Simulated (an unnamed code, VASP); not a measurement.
# CaO: VASP beside the unnamed code, part 2 of 2

Wanted: the spread between two codes on one cell, functional and k mesh. Of the first pair: The cell is taken from a series of runs on this material, whose earlier steps may have relaxed, scaled, displaced or heated it; both programs get it as it stands.

VASP 6.6.1 and the unnamed code.

So far: Starting point; VASP: relaxation of cell and atoms, PBEsol; the unnamed code: relaxation of cell and atoms, PBEsol; Differences.

### Step 5. The unnamed code: relaxation, PBEsol

Level of this step: the unnamed code beside VASP: Kohn-Sham DFT, plane waves, PBEsol (unnamed code).

This run makes the geometry at which the two programs are then compared.

The structure compared here is the end of the unnamed-code relaxation.

Contents of input.yaml:

```yaml
crystal:
  lattice:
    - [0.0, 2.3833807765, 2.3833807765]
    - [2.3833807765, 0.0, 2.3833807765]
    - [2.3833807765, 2.3833807765, 0.0]
  atoms:
    - { symbol: Ca, position: [0.0, 0.0, 0.0] }
    - { symbol: O, position: [0.5, 0.5, 0.5] }
kpoints:
  mp_grid: { grid: [10, 10, 10] }
scf:
  occupations: { method: fermi_dirac, width: 0.02 }
hamiltonian:
  xc: pbesol
  pseudopotentials: { kind: paw, paw: { folder: soft_1 }, xc_functional: pbe }
basis:
  ecutwfc: 600
output:
  forces: true
  stress: true
relax:
  f_tol: 0.005
  max_steps: 70
  cell: { stress_tol: 0.02, p_target: -4 }
```

The run is started by

```bash
$ dft run input.yaml --threads 4 --pin off --max-ram 10240MiB --backend cpu --events-out ev --progress --plain --runs-dir out
```

Numbers of over 12 decimals in the logs are rounded to 6 here.

The log of the run:

```text
[...]
Crystal: 2 atoms, lattice volume = 27.078 Å³
Basis set: ecut = 600 eV, 893 PW (Γ), exchange–correlation on 54×54×54 points (8 copies of the dense FFT grid, shifted against one another)
Bands: 12, of which v1, the nominal top of the filled ones, is band 8 counted from 1 (7 counted from 0)
Symmetry: 48 space group operations
[...]
k-points: 47 of 1000
[...]
-4.005777       0.000000      -0.000000
       -0.000000      -4.005777      -0.000000
       -0.000000      -0.000000      -4.005777
  P = ⅓ Tr σ = -4.0058 GPa (-40.058 kbar)
--- Relaxed structure (3 steps of the walk, 3 accepted, 1 SCFs on fresh bases) ---
[...]
cell:  # Å, volume = 28.1179 Å³
    - [0, 2.413520, 2.413520]
    - [2.413520, 0, 2.413520]
    - [2.413520, 2.413520, 0]
  atoms:
    - { symbol: Ca, position: [0, 0, 0] }
    - { symbol: O, position: [0.5, 0.5, 0.5] }
[key lines of the parts left out:]
SCF converged after 5 iterations
Free energy (F): -2358.101933 eV
Fermi energy:    9.185502 eV
```

Together with a second run for the bands (not shown), it took 2.8 s on 4 threads of Arm Neoverse V1, shared host.

### Step 6. VASP: single point, PBEsol, pair 2

The same cell, functional, mesh and smearing now go to VASP, with its own data sets.

Contents of INCAR:

```
SYSTEM = CaO
PREC = Accurate
ENCUT = 600
EDIFF = 1E-06
NELM = 120
ISMEAR = -1
SIGMA = 0.02
LREAL = .FALSE.
ALGO = Normal
GGA = PS
NBANDS = 14
LORBIT = 11
LWAVE = .FALSE.
LCHARG = .FALSE.
ISIF = 2
LASPH = .TRUE.
GGA_COMPAT = .FALSE.
EFERMI = MIDGAP
```

Contents of POSCAR:

```
CaO
1.0
    0.0000000000      2.4135196667      2.4135196667
    2.4135196667      0.0000000000      2.4135196667
    2.4135196667      2.4135196667      0.0000000000
Ca O
1 1
Direct
    0.0000000000      0.0000000000      0.0000000000
    0.5000000000      0.5000000000      0.5000000000
```

Contents of KPOINTS:

```
Automatic mesh
0
Gamma
10 10 10
0 0 0
```

PAW data sets: Ca_sv and O (PBE family, release 64).

The run is started by

```bash
$ mpirun -np 1 vasp_std
```

The log of the run:

```text
[banner, memory and clock lines left out]
running    1 mpi-ranks, on    1 nodes
[...]
[... a notice as in an earlier step ...]

 LDA part: xc-table for (Slater+PW92), standard interpolation
 POSCAR, INCAR and KPOINTS ok, starting setup
[...]
entering main loop
       N       E                     dE             d eps       ncg     rms          rms(c)
DAV:   1     0.134234704027E+03    0.13423E+03   -0.92439E+03  1316   0.130E+03
DAV:   2    -0.850655921076E+01   -0.14274E+03   -0.13255E+03  1654   0.318E+02
DAV:   3    -0.146834287377E+02   -0.61769E+01   -0.61315E+01  1474   0.683E+01
DAV:   4    -0.149173783117E+02   -0.23395E+00   -0.23366E+00  1968   0.111E+01
[...]
DAV:  11    -0.134047961041E+02    0.74488E-04   -0.10187E-04  1680   0.148E-01    0.771E-03
DAV:  12    -0.134047952635E+02    0.84057E-06   -0.14836E-05  1546   0.445E-02    0.667E-03
DAV:  13    -0.134047949616E+02    0.30190E-06   -0.13807E-06  1160   0.150E-02
   1 F= -.13404795E+02 E0= -.13404795E+02  d E =0.000000E+00
```

OUTCAR, selected parts (step 6):

```text
  Total       -0.6168134     -0.6168134     -0.6168134      0.0000000     -0.0000000     -0.0000000
  in kB      -35.1464828    -35.1464828    -35.1464828      0.0000000     -0.0000000     -0.0000000
  external PRESSURE =     -35.1464828 kB  Pullay stress =       0.0000000 kB

 POSITION                                       TOTAL-FORCE (eV/Angst)
 -----------------------------------------------------------------------------------
      0.00000      0.00000      0.00000        -0.000000     -0.000000     -0.000000
      2.41352      2.41352      2.41352         0.000000      0.000000      0.000000
 -----------------------------------------------------------------------------------
    total drift:                                0.000000      0.000000      0.000000

  FREE ENERGIE OF THE ION-ELECTRON SYSTEM (eV)
  ---------------------------------------------------
  free  energy   TOTEN  =       -13.4047949616 eV

  energy  without entropy=      -13.4047949616  energy(sigma->0) =      -13.40479496

[... 1 part as in an earlier step ...]

[... 2 further parts left out ...]
[key lines of the parts left out:]
E-fermi :   3.8911
```

The run ends at a pressure of -3.51 GPa.

### Step 7. Side by side

What differs besides the data sets and the points named for the pairs above, as far as they apply: the unnamed code's pressure holds a Pulay correction, VASP's none. Total energies have different zeros and are not compared.

The two programs side by side:

| quantity | unnamed code | VASP | difference |
| --- | --- | --- | --- |
| pressure (GPa) | -4.01 | -3.51 | -0.49 |
| gap on the k mesh (eV) | 3.560 | 3.541 | +0.018 |

A gap on the mesh is an upper bound, since the band edges may lie between its points.

### Step 8. The unnamed code: relaxation, PBEsol

This run makes the geometry at which the two programs are then compared. The cell compared in this pair holds 26.02 Å³, against 28.12 Å³ for the pair before.

The structure compared here is the end of the unnamed-code relaxation.

Changes to input.yaml since step 5:

```diff
@@ -23,2 +23,2 @@
   max_steps: 70
-  cell: { stress_tol: 0.02, p_target: -4 }
+  cell: { stress_tol: 0.02, p_target: 5 }
```

The run is started by

```bash
$ dft run input.yaml --threads 4 --pin off --max-ram 10240MiB --backend cpu --events-out ev --progress --plain --runs-dir out
```

The log of the run:

```text
[...]
Crystal: 2 atoms, lattice volume = 27.078 Å³
Basis set: ecut = 600 eV, 893 PW (Γ), exchange–correlation on 54×54×54 points (8 copies of the dense FFT grid, shifted against one another)
Bands: 12, of which v1, the nominal top of the filled ones, is band 8 counted from 1 (7 counted from 0)
Symmetry: 48 space group operations
[...]
k-points: 47 of 1000
[...]
4.998197       0.000000      -0.000000
       -0.000000       4.998197      -0.000000
       -0.000000      -0.000000       4.998197
  P = ⅓ Tr σ = 4.9982 GPa (49.982 kbar)
--- Relaxed structure (4 steps of the walk, 4 accepted, 1 SCFs on fresh bases) ---
[...]
cell:  # Å, volume = 26.0243 Å³
    - [0, 2.352068, 2.352068]
    - [2.352068, 0, 2.352068]
    - [2.352068, 2.352068, 0]
  atoms:
    - { symbol: Ca, position: [0, 0, 0] }
    - { symbol: O, position: [0.5, 0.5, 0.5] }
[key lines of the parts left out:]
SCF converged after 7 iterations
Free energy (F): -2358.099529 eV
Fermi energy:    10.042400 eV
```

Together with a second run for the bands (not shown), it took 3.2 s on 4 threads of Arm Neoverse V1, shared host.

### Step 9. VASP: single point, PBEsol, pair 3

The same cell, functional, mesh and smearing now go to VASP, with its own data sets.

INCAR is that of step 6.

Contents of POSCAR:

```
CaO
1.0
    0.0000000000      2.3520679547      2.3520679547
    2.3520679547      0.0000000000      2.3520679547
    2.3520679547      2.3520679547      0.0000000000
Ca O
1 1
Direct
    0.0000000000      0.0000000000      0.0000000000
    0.5000000000      0.5000000000      0.5000000000
```

KPOINTS is that of step 6.

The run is started by

```bash
$ mpirun -np 1 vasp_std
```

The log of the run:

```text
[... set-up lines as in an earlier step ...]
 entering main loop
       N       E                     dE             d eps       ncg     rms          rms(c)
DAV:   1     0.137201754886E+03    0.13720E+03   -0.94118E+03  1316   0.133E+03
DAV:   2    -0.846675003527E+01   -0.14567E+03   -0.13552E+03  1626   0.327E+02
DAV:   3    -0.147005501142E+02   -0.62338E+01   -0.61812E+01  1454   0.694E+01
DAV:   4    -0.149231537445E+02   -0.22260E+00   -0.22225E+00  1960   0.109E+01
[...]
DAV:  11    -0.133913831356E+02    0.57734E-04   -0.89022E-05  1786   0.137E-01    0.542E-03
DAV:  12    -0.133913828312E+02    0.30448E-06   -0.10589E-05  1484   0.356E-02    0.520E-03
DAV:  13    -0.133913824848E+02    0.34634E-06   -0.79438E-07   796   0.115E-02
   1 F= -.13391382E+02 E0= -.13391382E+02  d E =0.000000E+00
```

From OUTCAR (step 9):

```text
  Total        0.9277867      0.9277867      0.9277867     -0.0000000     -0.0000000     -0.0000000
  in kB       57.1188081     57.1188081     57.1188081     -0.0000000     -0.0000000     -0.0000000
  external PRESSURE =      57.1188081 kB  Pullay stress =       0.0000000 kB

 POSITION                                       TOTAL-FORCE (eV/Angst)
 -----------------------------------------------------------------------------------
      0.00000      0.00000      0.00000        -0.000000      0.000000     -0.000000
      2.35207      2.35207      2.35207         0.000000     -0.000000      0.000000
 -----------------------------------------------------------------------------------
    total drift:                                0.000000      0.000000      0.000000

  FREE ENERGIE OF THE ION-ELECTRON SYSTEM (eV)
  ---------------------------------------------------
  free  energy   TOTEN  =       -13.3913824848 eV

  energy  without entropy=      -13.3913824848  energy(sigma->0) =      -13.39138248

[... 1 part as in an earlier step ...]

[... 2 further parts left out ...]
[key lines of the parts left out:]
E-fermi :   4.3202
```

The run ends at a pressure of 5.71 GPa.

### Step 10. Side by side

Both answers:

| quantity | unnamed code | VASP | difference |
| --- | --- | --- | --- |
| pressure (GPa) | 5.00 | 5.71 | -0.71 |
| gap on the k mesh (eV) | 3.517 | 3.496 | +0.021 |

A gap on the mesh is an upper bound, since the band edges may lie between its points.

### Step 11. What came out

```json
{"difference in volume (relaxation of cell and atoms, PBEsol)": "-0.51 %", "difference in gap on the k mesh (single point, PBEsol, pair 2)": "0.018 eV", "difference in gap on the k mesh (single point, PBEsol, pair 3)": "0.021 eV", "difference in pressure (single point, PBEsol, pair 3)": "-0.71 GPa"}
```

The difference in pressure is -0.71 GPa (single point, PBEsol, pair 3), within the 1 GPa picked in this series as the mark of a large difference. 4 further pairs of this series are not shown here. How closely two codes agree says nothing of how well the functional describes the real material.

[Lines on the potential files, build, host, timing and source positions are cut from VASP's logs without a mark.]

[Logs are printed without paths, hosts, clocks, repeated set-up lines and the standing remarks that a program may print on its own settings, such as how far it seeks lower states.]

[Hosts, paths, dates, database ids (printed as entryN), source tags and the programs' standing remarks are cut or masked in the printed files.]

[VASP runs that did not converge can be left out without a line of their own.]
